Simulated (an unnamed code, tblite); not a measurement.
CsI: GFN2-xTB, run from Python

These are simulated results from tblite 0.8.0, not measurements. The cell was built from a prototype and was relaxed with r2SCAN in plane waves (unnamed code). Not every such cell is a known phase. All runs are without spin polarisation.

Space group P6_3/mmc (No. 194), hexagonal; conventional cell a = 5.364 Å, c = 9.455 Å, 58.89 Å³ an atom. Cs is surrounded by 6 I at 3.90 Å; I is surrounded by 6 Cs at 3.90 Å.

tblite solves periodic systems at the zone centre alone, so the script builds a cluster of 2×2×1 conventional cells (16 atoms), which folds in a coarse mesh of k points.

run.py reads:

```python
import json
from ase import Atoms
from ase.build import make_supercell
from ase.units import Bohr, GPa, Hartree
from tblite.interface import Calculator

atoms = Atoms(['Cs', 'Cs', 'I', 'I'],
              cell=[[5.363634, 0.0, -0.0], [-2.681817, 4.645043, 0.0], [-0.0, -0.0, 9.454784]],
              scaled_positions=[[-0.0, -0.0, -0.0], [-0.0, -0.0, 0.5], [0.333333, 0.666667, 0.25], [0.666667, 0.333333, 0.75]],
              pbc=True)
cluster = make_supercell(atoms, [[2, 0, 0], [0, 2, 0], [0, 0, 1]])
calc = Calculator('GFN2-xTB', cluster.numbers, cluster.positions / Bohr, lattice=cluster.cell[:] / Bohr, periodic=cluster.pbc)
calc.set('temperature', 0.02 / Hartree)
calc.set('max-iter', 150)
res = calc.singlepoint()
levels = res.get('orbital-energies') * Hartree
nv = round(res.get('orbital-occupations').sum() / 2)
cells = len(cluster) // len(atoms)
out = {'energy_per_cell': res.get('energy') * Hartree / cells, 'homo': levels[nv - 1], 'lumo': levels[nv],
       'stress': (-res.get('virial') * Hartree / cluster.get_volume() / GPa).tolist(), 'charges': res.get('charges')[:len(atoms)].tolist(), 'electrons': 2 * nv / cells}
json.dump(out, open('results.json', 'w'))
for key, value in out.items():
    print(key, value)
```

Command: `python run.py`.

Output:

```
------------------------------------------------------------
  cycle        total energy    energy error   density error
------------------------------------------------------------
      1     -32.42763027593  -3.2439813E+01   4.7249820E-01
      2     -32.85441436406  -4.2678409E-01   3.1801662E-01
      3     -32.70275186514   1.5166250E-01   2.0558969E-01
      4     -32.99052154783  -2.8776968E-01   9.2693554E-02
      5     -33.00110739560  -1.0585848E-02   7.5079217E-02
      6     -33.02719269328  -2.6085298E-02   6.0527362E-03
      7     -33.02734637532  -1.5368204E-04   1.1061350E-03
      8     -33.02735048049  -4.1051728E-06   4.5741824E-04
      9     -33.02735138080  -9.0031248E-07   7.3345428E-05
     10     -33.02735140154  -2.0741538E-08   2.7311132E-05
     11     -33.02735140486  -3.3200607E-09   1.3369022E-06
------------------------------------------------------------

energy_per_cell -224.68000211004397
homo -11.327940287240034
lumo -2.9772476591267147
stress [[-0.012337300420048696, -0.00011388331888256659, -1.922408705819303e-06], [-0.00011388331888263162, -0.012470165033823697, -2.302734140326252e-06], [-1.922408705785393e-06, -2.3027341403201553e-06, 1.0436867457311052]]
charges [0.5312190862407561, 0.5312218301339631, -0.5312261714856324, -0.531224344063209]
electrons 16.0
```

The cycle table is in hartree for the whole cluster, and the lines after it are in eV (the energy for one cell). The printed stress is in GPa and positive in compression, and the pressure is its mean diagonal.

GFN2-xTB gives a gap of 8.35 eV. On the same cell, plane-wave PBE (unnamed code, 6×6×4 k points and the special points) gives a gap of 3.88 eV and r2SCAN a gap of 4.44 eV; on shared hosts these took about 18 and 47 core-seconds on the 4-atom cell. Spin-orbit coupling, left out in all these runs, can cut or reorder the gap by tenths of an eV, up to about 1 eV with Pb or Bi. xTB was fitted to molecules, so gaps, charges and pressures of solids can be far off, and the gap also depends on the size of the cluster.

The same script was run on cells scaled at fixed shape and fractional coordinates:

| volume (Å³/atom) | energy (meV/atom) | pressure (GPa, positive in compression) | gap (eV) |
| --- | --- | --- | --- |
| 51.82 | 32.3 | 1.23 | 9.99 |
| 55.36 | 11.4 | 0.70 | 9.11 |
| 58.89 | 0.0 | 0.34 | 8.35 |
| 62.42 | -5.0 | 0.12 | 7.45 |
| 65.96 | -5.8 | -0.04 | 6.61 |

A Birch-Murnaghan fit puts the minimum at 64.98 Å³/atom, 10.3 % above the given cell, with a bulk modulus of 2.58 GPa at fixed shape.

xTB was fitted mostly to molecules, and a small cluster samples few k points, so gaps, pressures and kinks along a curve can be far from a solid's.

No spin-orbit coupling is included; it can move band edges with weight on the heavy atoms by tenths of an eV.
